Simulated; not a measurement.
# ScAs (rocksalt type): from bands to localised orbitals, part 2 of 3

Aim: build maximally localised Wannier functions for ScAs (rocksalt type) from several sets of trial orbitals, and check spreads and centres, and how well the models interpolate the bands. The runs, in order: PBE, anion s p, 6×6×6; PBE, anion s p, 4×4×4; PBE, anion s p, 8×8×8; PBE, anion p, 6×6×6; PBE, metal d and anion p, 6×6×6; PBE, metal d and anion p, disentangled, 6×6×6; PBE, metal d, 6×6×6; r2SCAN, anion s p, 6×6×6; r2SCAN, metal d, 6×6×6; r2SCAN, metal d and anion p, 6×6×6 (level, trial orbitals, Wannier mesh).

Plane waves, PAW.

### 6 PBE, metal d and anion p, 6×6×6

Contents of input.yaml:

```yaml
crystal:
  lattice:
    - [0.0, 2.7371433434, 2.7371433434]
    - [2.7371433434, 0.0, 2.7371433434]
    - [2.7371433434, 2.7371433434, 0.0]
  atoms:
    - { symbol: Sc, position: [0.0, 0.0, 0.0] }
    - { symbol: As, position: [0.5, 0.5, 0.5] }
kpoints:
  mp_grid: { grid: [6, 6, 6] }
  band_path:
    path:
      - [[0.0, 0.0, 0.0], [0.5, -8.376647352538e-35, 0.5], [0.625, 0.25, 0.625]]
      - [[0.375, 0.375, 0.75], [0.0, 0.0, 0.0], [0.5, 0.5, 0.5], [0.5, 0.25, 0.75], [0.5, -8.376647352538e-35, 0.5]]
    npoints: 10
hamiltonian:
  xc: pbe
scf:
  occupations: { method: fermi_dirac, width: 0.02 }
  n_extra_bands: 6
output:
  forces: false
  stress: false
  eigenvalues: true
  wannier:
    kmesh: [6, 6, 6]
    projections: [{ species: Sc, l: d, shell: 3 }, { species: As, l: p, shell: 4 }]
    minimise: true
    write_hr: true
    conv_tol: 1.0e-08
    max_iter: 3000
```

Command:

```
$ dft run input.yaml --threads 4 --pin off --max-ram 3686MiB --backend cpu --events-out ev --progress --plain --runs-dir out
```

Log:

```text
Warning: RAYON_NUM_THREADS=4 ignored (pool sized by the plan → 4); use --threads N
scf.n_extra_bands = 6 over 13 filled bands (N_el = 26.0): the run solves 19 bands
Engine: dft, aarch64-unknown-linux-gnu
Pseudopotentials: kind: paw
Pseudopotential: Sc, paw, valence charge 11, recommended cutoff 420 eV (normal), Sc.paw
Pseudopotential: As, paw, valence charge 15, recommended cutoff 420 eV (normal), As.paw
Functional definition: PBE
  parameter kappa = 0.804
  parameter beta = 0.06672455060314922
  exchange = pbe_x(kappa = kappa, mu = beta*pi^2/3)
  correlation = pbe_c(beta = beta)
Crystal: 2 atoms, lattice volume = 41.013 Å³
Basis set: ecut = 420 eV, 821 PW (Γ)
Bands: 19, of which v1, the nominal top of the filled ones, is band 13 counted from 1 (12 counted from 0)
Symmetry: 48 space group operations
Space group: Fm-3m (ITA 225), of the structure as read, at distance tolerance 3.4e-5 Å
k-points: 16 of 216
Non-local potential: Sc, projectors of the file, l = 0: 3, l = 1: 2, l = 2: 3, l = 3: 1
Non-local potential: As, projectors of the file, l = 0: 2, l = 1: 2, l = 2: 3, l = 3: 1
PAW form: soft (Blöchl's): semilocal exchange-correlation on the pseudo side does not see the compensation charge
PAW one-centre angular grid: Sc, 590 points (default); XC on 64 Gauss nodes
PAW one-centre angular grid: As, 590 points (default); XC on 64 Gauss nodes
Initial density: superposition of atomic densities (neutral atoms: chi_scale 0, normalization atom), corrected by the library's trained network
Initial wavefunctions: pseudopotential atomic-orbital guess
Functional: x = pbe(κ = 0.804, μ = 0.2195149727645171), c = pbe(β = 0.06672455060314922)
SCF iter   1: F=—  HF=-6994.701907 eV  |F-HF|=—  |Δ(HF+E_count)|=         —  Δρ=1.23e-3  dr2=9.46e-4  ethr=1.77e-3  ⟨swp⟩=5.6  Hψ=1265  notcnv=0
preconditioner: auto → none  [insulator: Δε(μ)=0.087 eV  Ē_g=7.779 eV  σ=0.020 eV  W_gap=0.78  n_scr=14 (ndim 8)  ℏωp=16.4 eV  f_vac=0.000  D(μ)=0.72/eV (n_scr^D=0)  ε∞_Penn≈5.4]
SCF iter   2: F=—  HF=-6994.701373 eV  |F-HF|=—  |Δ(HF+E_count)|=   5.33e-4  Δρ=5.89e-4  dr2=1.66e-4  ethr=3.64e-6  ⟨swp⟩=2.1  Hψ=495  notcnv=0  defer=11
SCF iter   3: F=—  HF=-6994.701382 eV  |F-HF|=—  |Δ(HF+E_count)|=   8.36e-6  Δρ=1.50e-4  dr2=1.31e-5  ethr=6.38e-7  ⟨swp⟩=2.5  Hψ=476  notcnv=0  defer=11
SCF iter   4: F=—  HF=-6994.701380 eV  |F-HF|=—  |Δ(HF+E_count)|=   1.68e-6  Δρ=3.18e-5  dr2=3.72e-7  ethr=5.03e-8  ⟨swp⟩=2.0  Hψ=475  notcnv=0  defer=11
iter 5 did not close the SCF: its close was put off for the readings that it lacked (scf_convergence_deferred on its scf_iter line)
SCF iter   5: F=-6994.701380 eV  HF=-6994.701380 eV  |F-HF|=5.90e-9  |Δ(HF+E_count)|=   4.57e-8  Δρ=5.64e-6  dr2=9.76e-9  ethr=1.43e-9  ⟨swp⟩=2.9  Hψ=476  notcnv=0  defer=11
SCF iter   6: F=-6994.701380 eV  HF=-6994.701380 eV  |F-HF|=2.70e-10  |Δ(HF+E_count)|=   8.54e-9  Δρ=6.44e-7  dr2=5.87e-11  ethr=3.75e-11  ⟨swp⟩=3.8  Hψ=1049  notcnv=0
SCF 1 converged in 6 iterations: F = -6994.701380 eV  dr2 = 5.87e-11
NSCF: frozen V_eff on 62 k-points
NSCF: frozen V_eff on 19 k-points
the Wannier pass solved 19 of the 216 points of its mesh, and has the states at the others by symmetry: states obtained by the crystal's operations at points that were solved too leave a residual of 3.36e-13 eV (read by the count's bands and the next), within 4.17e-6 eV
NSCF: frozen V_eff on 19 k-points
the Wannier pass solved 19 of the 216 points of its mesh, and has the states at the others by symmetry: states obtained by the crystal's operations at points that were solved too leave a residual of 2.53e-13 eV (read by the count's bands and the next), within 4.17e-6 eV
SCF converged after 6 iterations
Free energy (F): -6994.701380 eV
Harris-Foulkes:  -6994.701380 eV  (|F-HF|=2.70e-10)
Internal energy: -6994.700184 eV  (E = F + TS)
E sigma→0 (E₀):  -6994.700782 eV
Entropy (-TS):   -0.001196 eV (-0.598 meV/atom)
Fermi energy:    10.767803 eV
--- Per-component energies (eV) ---
  E_band       = -362.975694
  E_kinetic    = 366.599698
  E_local      = -2427.909781  (includes V_loc(G=0)·N_el)
  E_nonlocal   = -589.273731
  E_hartree    = 1191.128575
  E_xc         = -185.546029
  E_vxc        = -211.126805  (∫ρ·V_xc dr)
  E_paw        = -2790.339224  (= ΣΔE_a)
  E_vpaw       = 116.477695  (= ΣTr[D̂ρ^β])
  E_aug_tail   = 0.000018  (compensation charges beyond the density's cutoff)
  E_ewald      = -2559.359710
  E_smearing   = -0.001196  (= −TS)
  E_closure    = -0.000000  (closes the sum)
  Σ components = -6994.701380   (vs F -6994.701380, Δ=0.00e0)
--- Band table (eV; the first three rows and the last of 16) ---
  k-point 0: bands = ["-38.5924", "-23.5987", "-23.5987", "-23.5825", "-23.5825", "-23.5825", "-17.1888", "-17.1888", "-17.1888", "-0.6042", "11.9282", "11.9282", "11.9282", "12.0029", "12.0029", "12.0029", "12.4180", "12.4180", "15.9395"]
  k-point 1: bands = ["-38.5906", "-23.5993", "-23.5993", "-23.5824", "-23.5822", "-23.5822", "-17.2121", "-17.1894", "-17.1894", "-0.2834", "9.6621", "10.4846", "10.4846", "12.3524", "12.3524", "12.7036", "14.1427", "14.1427", "17.3327"]
  k-point 2: bands = ["-38.5869", "-23.6006", "-23.6006", "-23.5823", "-23.5814", "-23.5814", "-17.2581", "-17.1907", "-17.1907", "0.5100", "7.2754", "9.4384", "9.4384", "13.0419", "13.0419", "13.2096", "16.0188", "16.0188", "16.4853"]
  k-point 15: bands = ["-38.5831", "-23.5991", "-23.5976", "-23.5826", "-23.5806", "-23.5796", "-17.2540", "-17.2311", "-17.2185", "1.0721", "7.6186", "8.5751", "8.8771", "12.3736", "13.6690", "13.6869", "13.9049", "14.3186", "17.7254"]
Wannier search: line search 1 of at most 3000: gauge-dependent spread (as the search counts it) 1.5797965 Å², largest recent change 1.4e-1 Å² and fall left 1.7e-4 Å² against conv_tol 1.0e-8 Å², 0 stops escaped
```

It took 2.2 s on 4 threads of Arm Neoverse V1, shared host; peak memory 0.38 GiB.

wannier.win names the bands that the functions span: combinations of 11-19 (counted from 1; 13 are filled by count, though the bands overlap). Combinations are drawn from entangled bands, so such a model needn't follow any one band.

The head of wannier.spreads.toml:

```toml
omega_i_ang2 = 16.15507583433552
omega_d_ang2 = 0.0000000000000000000000000021930737489303482
omega_od_ang2 = 1.4951078988779591
omega_total_ang2 = 17.650183733213478
least_projectability = 0.48953636717827653
b_vectors_match_mmn = true
n_iter = 26
converged = true
rejected_fitted_steps = 0
```

The functions (centres in Å, on-site energies from the highest level of the last filled band):

```csv
n,x,y,z,spread (Å²),on-site (eV),nearest atoms,distance (Å)
1,0.000,0.000,0.000,2.285,1.494,Sc1,0.00
2,0.000,0.000,0.000,1.524,0.854,Sc1,0.00
3,0.000,0.000,0.000,1.524,0.854,Sc1,0.00
4,0.000,0.000,0.000,2.285,1.494,Sc1,0.00
5,0.000,0.000,0.000,1.524,0.854,Sc1,0.00
6,2.737,2.737,2.737,2.836,-1.925,As2,0.00
7,2.737,2.737,2.737,2.836,-1.925,As2,0.00
8,2.737,2.737,2.737,2.836,-1.925,As2,0.00
```

The largest hoppings ⟨m, 0|H|n, R⟩, one of each Hermitian pair (signs follow the phases of the functions):

| m | n | R | distance (Å) | t (eV) |
| --- | --- | --- | --- | --- |
| 6 | 1 | 0 0 1 | 2.74 | 0.855 |
| 6 | 1 | 1 1 0 | 2.74 | -0.855 |
| 8 | 1 | 0 0 1 | 2.74 | -0.855 |
| 8 | 1 | 1 1 0 | 2.74 | 0.855 |
| 7 | 4 | 0 1 0 | 2.74 | 0.742 |
| 7 | 4 | 1 0 1 | 2.74 | -0.742 |
| 7 | 4 | 0 1 1 | 2.74 | -0.742 |
| 7 | 4 | 1 0 0 | 2.74 | 0.742 |

Interpolated bands at the corners of the path, eV from the highest level of the last filled band:

```csv
point,e1,e2,e3,e4,e5,e6,e7,e8
Γ,0.00,0.00,0.00,0.07,0.07,0.07,0.49,0.49
X,-4.61,-1.86,-1.86,-1.45,1.14,1.97,1.97,2.76
U,-4.26,-4.02,-2.46,0.20,1.73,2.06,2.42,2.55
K,-4.26,-4.02,-2.46,0.20,1.73,2.06,2.42,2.55
Γ,0.00,0.00,0.00,0.07,0.07,0.07,0.49,0.49
L,-5.75,-2.85,-2.85,1.56,1.56,1.99,5.15,5.15
W,-3.92,-3.92,-3.35,1.31,1.31,1.80,1.98,2.35
X,-4.61,-1.86,-1.86,-1.45,1.14,1.97,1.97,2.76
```

Along the path each interpolated band stays within 0.04, 0.03, 0.03, 0.03, 0.06, 0.06, 0.37, 0.26 eV of the nearest computed level, from the lowest band up.

### 7 PBE, metal d and anion p, disentangled, 6×6×6

Edit input.yaml of step 6 so:

```diff
@@ -19,3 +19,3 @@
   occupations: { method: fermi_dirac, width: 0.02 }
-  n_extra_bands: 6
+  n_extra_bands: 8
 output:
@@ -31 +31,2 @@
     max_iter: 3000
+    disentanglement: { window: [1.93, 20.93], frozen_window: [5.93, 12.93] }
```

Command:

```
$ dft run input.yaml --threads 4 --pin off --max-ram 3686MiB --backend cpu --events-out ev --progress --plain --runs-dir out
```

Log:

```text
Warning: RAYON_NUM_THREADS=4 ignored (pool sized by the plan → 4); use --threads N
scf.n_extra_bands = 8 over 13 filled bands (N_el = 26.0): the run solves 21 bands
[... 9 set-up lines as earlier in the session ...]
Crystal: 2 atoms, lattice volume = 41.013 Å³
Basis set: ecut = 420 eV, 821 PW (Γ)
Bands: 21, of which v1, the nominal top of the filled ones, is band 13 counted from 1 (12 counted from 0)
[... 2 set-up lines as earlier in the session ...]
k-points: 16 of 216
[... 8 set-up lines as earlier in the session ...]
SCF iter   1: F=—  HF=-6994.701905 eV  |F-HF|=—  |Δ(HF+E_count)|=         —  Δρ=1.27e-3  dr2=1.02e-3  ethr=1.77e-3  ⟨swp⟩=5.8  Hψ=1394  notcnv=0
preconditioner: auto → none  [insulator: Δε(μ)=0.087 eV  Ē_g=9.168 eV  σ=0.020 eV  W_gap=0.78  n_scr=14 (ndim 8)  ℏωp=16.4 eV  f_vac=0.000  D(μ)=0.71/eV (n_scr^D=0)  ε∞_Penn≈4.2]
SCF iter   2: F=—  HF=-6994.701379 eV  |F-HF|=—  |Δ(HF+E_count)|=   5.26e-4  Δρ=5.98e-4  dr2=1.73e-4  ethr=3.92e-6  ⟨swp⟩=2.1  Hψ=565  notcnv=0  defer=28
SCF iter   3: F=—  HF=-6994.701387 eV  |F-HF|=—  |Δ(HF+E_count)|=   7.79e-6  Δρ=1.75e-4  dr2=1.95e-5  ethr=6.65e-7  ⟨swp⟩=2.3  Hψ=485  notcnv=0  defer=28
SCF iter   4: F=—  HF=-6994.701380 eV  |F-HF|=—  |Δ(HF+E_count)|=   6.67e-6  Δρ=3.56e-5  dr2=7.33e-7  ethr=7.50e-8  ⟨swp⟩=2.1  Hψ=480  notcnv=0  defer=28
iter 5 did not close the SCF: its close was put off for the readings that it lacked (scf_convergence_deferred on its scf_iter line)
SCF iter   5: F=-6994.701380 eV  HF=-6994.701380 eV  |F-HF|=1.52e-8  |Δ(HF+E_count)|=   4.60e-8  Δρ=7.48e-6  dr2=1.83e-8  ethr=2.82e-9  ⟨swp⟩=2.8  Hψ=462  notcnv=0  defer=28
SCF iter   6: F=-6994.701380 eV  HF=-6994.701380 eV  |F-HF|=1.66e-10  |Δ(HF+E_count)|=   1.98e-8  Δρ=6.13e-7  dr2=9.61e-11  ethr=7.03e-11  ⟨swp⟩=4.0  Hψ=1128  notcnv=0
SCF 1 converged in 6 iterations: F = -6994.701380 eV  dr2 = 9.61e-11
NSCF: frozen V_eff on 62 k-points
NSCF: frozen V_eff on 19 k-points
the Wannier pass solved 19 of the 216 points of its mesh, and has the states at the others by symmetry: states obtained by the crystal's operations at points that were solved too leave a residual of 2.51e-13 eV (read by the count's bands and the next), within 4.17e-6 eV
NSCF: frozen V_eff on 19 k-points
the Wannier pass solved 19 of the 216 points of its mesh, and has the states at the others by symmetry: states obtained by the crystal's operations at points that were solved too leave a residual of 2.83e-13 eV (read by the count's bands and the next), within 4.17e-6 eV
SCF converged after 6 iterations
Free energy (F): -6994.701380 eV
Harris-Foulkes:  -6994.701380 eV  (|F-HF|=1.66e-10)
Internal energy: -6994.700184 eV  (E = F + TS)
E sigma→0 (E₀):  -6994.700782 eV
Entropy (-TS):   -0.001196 eV (-0.598 meV/atom)
Fermi energy:    10.767803 eV
--- Per-component energies (eV) ---
  E_band       = -362.975644
  E_kinetic    = 366.599704
  E_local      = -2427.909779  (includes V_loc(G=0)·N_el)
  E_nonlocal   = -589.273644
  E_hartree    = 1191.128542
  E_xc         = -185.546019
  E_vxc        = -211.126793  (∫ρ·V_xc dr)
  E_paw        = -2790.339296  (= ΣΔE_a)
  E_vpaw       = 116.477666  (= ΣTr[D̂ρ^β])
  E_aug_tail   = 0.000018  (compensation charges beyond the density's cutoff)
  E_ewald      = -2559.359710
  E_smearing   = -0.001196  (= −TS)
  E_closure    = 0.000000  (closes the sum)
  Σ components = -6994.701380   (vs F -6994.701380, Δ=0.00e0)
--- Band table (eV; the first three rows and the last of 16) ---
  k-point 0: bands = ["-38.5924", "-23.5986", "-23.5986", "-23.5825", "-23.5825", "-23.5825", "-17.1888", "-17.1888", "-17.1888", "-0.6042", "11.9282", "11.9282", "11.9282", "12.0028", "12.0028", "12.0028", "12.4180", "12.4180", "15.9395", "20.0164", "22.3650"]
  k-point 1: bands = ["-38.5906", "-23.5993", "-23.5993", "-23.5824", "-23.5822", "-23.5822", "-17.2121", "-17.1894", "-17.1894", "-0.2834", "9.6621", "10.4846", "10.4846", "12.3524", "12.3524", "12.7036", "14.1427", "14.1427", "17.3327", "19.7676", "21.6560"]
  k-point 2: bands = ["-38.5869", "-23.6006", "-23.6006", "-23.5822", "-23.5814", "-23.5814", "-17.2581", "-17.1907", "-17.1907", "0.5100", "7.2754", "9.4384", "9.4384", "13.0419", "13.0419", "13.2096", "16.0188", "16.0188", "16.4853", "19.6295", "19.6295"]
  k-point 15: bands = ["-38.5831", "-23.5991", "-23.5976", "-23.5826", "-23.5806", "-23.5796", "-17.2540", "-17.2311", "-17.2185", "1.0721", "7.6186", "8.5751", "8.8771", "12.3736", "13.6690", "13.6869", "13.9049", "14.3186", "17.7254", "19.8306", "21.2208"]
Wannier search: line search 1 of at most 3000: gauge-dependent spread (as the search counts it) 0.9018418 Å², largest recent change 1.7e-1 Å² and fall left 7.3e-5 Å² against conv_tol 1.0e-8 Å², 0 stops escaped
```

It took 3 s on 4 threads of Arm Neoverse V1, shared host; peak memory 0.41 GiB.

The windows are typed on the program's own energy scale, on which the last band filled by count tops at 11.93 eV (the bands overlap, so it is not filled everywhere).

The head of wannier.spreads.toml:

```toml
omega_i_ang2 = 13.512818116773786
omega_d_ang2 = 0.000000000000000000000000025490713980200626
omega_od_ang2 = 0.8600790714517164
omega_total_ang2 = 14.372897188225503
least_projectability = 0.48426814370524657
b_vectors_match_mmn = true
n_iter = 24
converged = true
rejected_fitted_steps = 1
dis_converged = true
dis_n_iter = 86
dis_n_moved = 0
dis_level_miss = 0.0030812078424487773
```

The functions (centres in Å, on-site energies from the highest level of the last filled band):

```csv
n,x,y,z,spread (Å²),on-site (eV),nearest atoms,distance (Å)
1,0.000,0.000,0.000,1.359,1.693,Sc1,0.00
2,0.000,0.000,0.000,1.499,0.854,Sc1,0.00
3,0.000,0.000,0.000,1.499,0.854,Sc1,0.00
4,0.000,0.000,0.000,1.359,1.693,Sc1,0.00
5,0.000,0.000,0.000,1.499,0.854,Sc1,0.00
6,2.737,2.737,2.737,2.386,-1.948,As2,0.00
7,2.737,2.737,2.737,2.386,-1.948,As2,0.00
8,2.737,2.737,2.737,2.386,-1.948,As2,0.00
```

The largest hoppings ⟨m, 0|H|n, R⟩, one of each Hermitian pair (signs follow the phases of the functions):

| m | n | R | distance (Å) | t (eV) |
| --- | --- | --- | --- | --- |
| 7 | 1 | 1 1 0 | 2.74 | -0.875 |
| 7 | 1 | 0 0 1 | 2.74 | 0.875 |
| 6 | 1 | 0 0 1 | 2.74 | 0.875 |
| 6 | 1 | 1 1 0 | 2.74 | -0.875 |
| 8 | 4 | 1 0 1 | 2.74 | 0.758 |
| 8 | 4 | 0 1 0 | 2.74 | -0.758 |
| 8 | 4 | 0 1 1 | 2.74 | 0.758 |
| 8 | 4 | 1 0 0 | 2.74 | -0.758 |
| 6 | 4 | 0 1 0 | 2.74 | 0.758 |
| 6 | 4 | 1 0 1 | 2.74 | -0.758 |
| 7 | 4 | 0 1 1 | 2.74 | -0.757 |
| 7 | 4 | 1 0 0 | 2.74 | 0.757 |
| 8 | 8 | 1 -1 0 | 3.87 | 0.627 |
| 7 | 7 | 0 1 0 | 3.87 | 0.627 |

Interpolated bands at the corners of the path, eV from the highest level of the last filled band:

| point | e1 | e2 | e3 | e4 | e5 | e6 | e7 | e8 |
| --- | --- | --- | --- | --- | --- | --- | --- | --- |
| Γ | 0.00 | 0.00 | 0.00 | 0.07 | 0.07 | 0.07 | 0.49 | 0.49 |
| X | -4.61 | -1.86 | -1.86 | -1.45 | 1.14 | 1.97 | 1.97 | 2.74 |
| U | -4.27 | -4.02 | -2.45 | 0.19 | 1.73 | 2.06 | 2.49 | 2.51 |
| K | -4.27 | -4.02 | -2.45 | 0.19 | 1.73 | 2.06 | 2.49 | 2.51 |
| Γ | 0.00 | 0.00 | 0.00 | 0.07 | 0.07 | 0.07 | 0.49 | 0.49 |
| L | -5.75 | -2.85 | -2.85 | 1.56 | 1.56 | 1.99 | 5.15 | 5.15 |
| W | -3.92 | -3.92 | -3.35 | 1.30 | 1.30 | 1.98 | 2.14 | 2.30 |
| X | -4.61 | -1.86 | -1.86 | -1.45 | 1.14 | 1.97 | 1.97 | 2.74 |

Along the path each interpolated band stays within 0.02, 0.01, 0.01, 0.02, 0.07, 0.11, 0.16, 0.43 eV of the nearest computed level, from the lowest band up; bands outside the frozen window needn't match, and between the mesh's points a coarse mesh lets the others stray too.

(Continued in part 3 of 3.)
